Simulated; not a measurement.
A trial cell of K3Lu3Hg2, before relaxation:

Space group R-3m:H (No. 166). a = 6.762 Å, b = 6.762 Å, c = 17.695 Å, α = 90.00°, β = 90.00°, γ = 120.00°
```tsv
atom	site	symmetry	x	y	z
K	9e	.2/m	0.5000	0.0000	0.0000
Lu	9d	.2/m	0.8333	0.6667	0.1667
Hg	3b	-3m	0.3333	0.6667	0.1667
Hg	3a	-3m	0.0000	0.0000	0.0000
```

These are results of an electronic-structure code, DFT PBE, scalar-relativistic, plane waves, PAW, not measurements. Cutoff 420 eV, Gaussian smearing, Γ-centred meshes. Cell and atoms relax first on a coarse mesh, the cell is then made exact in the group found at 0.06 to 0.08 Å, and last on a converged mesh; the steps can't lower the symmetry of their start. No spin polarisation.

A guess keeps its type if space group and coordination stay and the shape of the cell changes little (axis ratios within about 15 %, angles within 6°); the volume may change.

Question: Does this structure survive the relaxation?

Answer: It keeps its type. The symmetry stays R-3m (No. 166). The volume per atom grows by 10.9 %, from 29.2 to 32.4 Å³. The shortest distance goes from 3.38 Å (K–Hg, Lu–Hg and K–K) to 3.42 Å (K–Hg, Lu–Hg and K–K). The ratio c/a of the conventional cell changes by a factor of 1.07. Counting neighbours within 15 % of an atom's shortest distance, the start has Hg 12, K 12, Lu 12 and the end Hg 12, K 12, Lu 12.

The zero of energy is the elements' standard structures at the same level; no fitted shifts are applied. The references include crystalline Hg.

Question: At what energy does it end?

Answer: +0.21 eV/atom. A positive value: parting into the elements would lower its energy.

The last run used a 6×6×6 mesh for its 8-atom cell and Gaussian smearing of 0.10 eV. These runs have no spin–orbit coupling, which can matter for Hg. Symmetry constrained the relaxation, so the result can be a saddle point. Another cell of the same search, in R-3m, lies 52 meV/atom lower, so this cell isn't the stable form at this level.

Cost: 3 of the runs behind this (PBE cell relaxation; inputs of 8 atoms) took 54 s to 5.8 min of wall time each, on one thread of Arm Neoverse V1. Launch command: `dft run input.yaml --threads 1 --pin off --max-ram 2560MiB --backend cpu --events-out ev --progress --plain --runs-dir out`. The hosts were shared, so the times are rough. The program was a development build.
